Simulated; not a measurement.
Method: DFT PBE, scalar-relativistic, plane waves, PAW. Settings: cutoff 420 eV, Γ-centred meshes spaced at most about 0.3 Å⁻¹, and about 0.25 Å⁻¹ or finer for metals (2π included), Gaussian smearing. No spin polarisation.

Temperature and zero-point effects are left out.

Compare these two cells of ZnGe₂N₂, each relaxed at this level.

A.

```yaml
crystal:
  lattice:
    - [3.03729, 0.00000, 0.00000]
    - [-1.51864, 2.63037, 0.00000]
    - [0.00000, 0.00000, 9.68793]
  atoms:
    - { symbol: Zn, position: [0.00000, 0.00000, 0.00000] }
    - { symbol: Ge, position: [0.33333, 0.66667, 0.24493] }
    - { symbol: Ge, position: [0.66667, 0.33333, 0.75507] }
    - { symbol: N, position: [0.33333, 0.66667, 0.68144] }
    - { symbol: N, position: [0.66667, 0.33333, 0.31856] }
```

B.

```yaml
crystal:
  lattice:
    - [3.12542, 0.00000, 0.00000]
    - [-1.56271, 2.70670, 0.00000]
    - [0.00000, 0.00000, 8.03070]
  atoms:
    - { symbol: Zn, position: [0.00000, 0.00000, 0.00000] }
    - { symbol: Ge, position: [0.33333, 0.66667, 0.35662] }
    - { symbol: Ge, position: [0.66667, 0.33333, 0.64338] }
    - { symbol: N, position: [0.00000, 0.00000, 0.75357] }
    - { symbol: N, position: [0.00000, 0.00000, 0.24643] }
```

Question: Which would you expect to be lower, and how large is the difference?

Answer: B is lower, by 99 meV/atom. A has space group P-3m1 (No. 164), 15.5 Å³/atom and no gap on its mesh; B has space group P-3m1 (No. 164), 13.6 Å³/atom and no gap. The shortest distance is 1.89 Å (Ge–N) in A and 1.98 Å (Zn–N) in B. Even the lower one lies +0.23 eV/atom against the reference forms of the elements (uncorrected), so neither is stable at this level. In A, Zn is surrounded by 6 Ge at 2.95 Å and 6 Zn at 3.04 Å; around Ge lie 3 N at 1.89 Å and 3 Zn at 2.95 Å; N is surrounded by 3 Ge at 1.89 Å. In B, around Zn lie 2 N at 1.98 Å; around Ge lie 3 N at 2.01 Å; N is surrounded by 1 Zn at 1.98 Å and 3 Ge at 2.01 Å. Both come from invented guesses. The lowest form computed isn't among them: it has space group Cmc2_1 (No. 36), 20.0 Å³/atom and lies 30 meV/atom below the best shown.

Weakly bound directions are ill-defined at this level, which has no dispersion term (P-3m1 at 15.5 Å³/atom), and this can change margins and order among such cells. The zero gap of P-3m1 at 15.5 Å³/atom, P-3m1 at 13.6 Å³/atom may come from the functional, which often closes small gaps. Cells relaxed within their symmetry can be saddle points. Some structure types and database cells were kept out of the candidates from the start, so a known form may be missing.

The preference for B probably reflects where the zinc sits. In A it lies between germanium layers with only long, weak contacts, while nitrogen binds germanium alone and faces nitrogen across an open gap. B places zinc between nitrogens at 1.98 Å, giving polar Zn–N bonds that suit the large electronegativity difference, although the energy margin alone can't separate this gain from interlayer cohesion. The longer Ge–N bonds in B fit this picture, since nitrogen there shares its bonding electrons with a fourth neighbour.

With Zn(II) and nitride, charge balance leaves germanium formally divalent, short of the tetravalent state it favours in nitrides. This, together with the very strong bond of N₂, helps explain why both cells lie above the elements. The much roomier Cmc2_1 form may accommodate germanium lone pairs better, but its volume alone doesn't establish that. Decomposition into ZnGeN₂ and elemental germanium, which matches the composition exactly and restores Ge(IV), is the natural competing reaction and remains untested here.
